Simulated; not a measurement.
Method: DFT PBE, scalar-relativistic, plane waves, PAW. Several structures of Ta3TiN4 were relaxed, and the powder pattern of one of them was computed from 10° to 70° in 2θ (λ = 1.5406 Å; lines under 1 % are left out).

Cu Kα1 powder pattern (kinematic, no thermal factors).
| 2θ (°) | relative intensity |
| --- | --- |
| 15.56 | 12 |
| 23.43 | 8 |
| 31.41 | 39 |
| 35.19 | 100 |
| 36.09 | 9 |
| 38.68 | 9 |
| 42.71 | 11 |
| 47.88 | 100 |
| 53.96 | 1 |
| 56.55 | 1 |
| 60.82 | 2 |
| 63.14 | 23 |
| 63.73 | 2 |
| 65.47 | 2 |
| 65.56 | 7 |
| 68.32 | 3 |
| 68.38 | 4 |

Question: Which structure gives it?
A. Space group P-6m2 (No. 187), hexagonal, a = 2.943 Å, c = 11.383 Å. Around Ti lie 6 N at 2.20 Å, 2 Ta at 2.79 Å and 6 Ti at 2.94 Å; Ta on a site of symmetry -6m2 has 6 N at 2.23 Å and 8 Ta at 2.90–2.94 Å; around N on its first site lie 6 Ta at 2.23–2.24 Å; 2 more sites not described.
B. Space group P4/mmm (No. 123), tetragonal, a = 3.100 Å, c = 8.749 Å. Around Ti lie 6 N at 2.15–2.19 Å and 8 Ta at 3.06 Å; Ta on a site of symmetry 4/mmm has 6 N at 2.19–2.22 Å and 12 Ta at 3.10–3.14 Å; N on a site of symmetry 4mm is surrounded by 1 Ti at 2.15 Å and 5 Ta at 2.19–2.22 Å; 3 more sites not described.
C. Space group Pm-3m (No. 221), cubic, a = 4.380 Å. Ti has 6 N at 2.19 Å and 12 Ta at 3.10 Å; Ta is surrounded by 6 N at 2.19 Å, 4 Ti at 3.10 Å and 8 Ta at 3.10 Å; N on a site of symmetry 4/mmm has 2 Ti at 2.19 Å and 4 Ta at 2.19 Å; 1 more site not described.

Answer: A. Its strongest line, at 2θ = 47.88°, has d = λ/(2 sin θ) = 1.898 Å and is the (1 0 4) reflection of the conventional P-6m2 cell with a = 2.943 Å, c = 11.383 Å. The others have their strongest lines at 35.5° (B); 35.5° (C).

The cells needn't be stable.
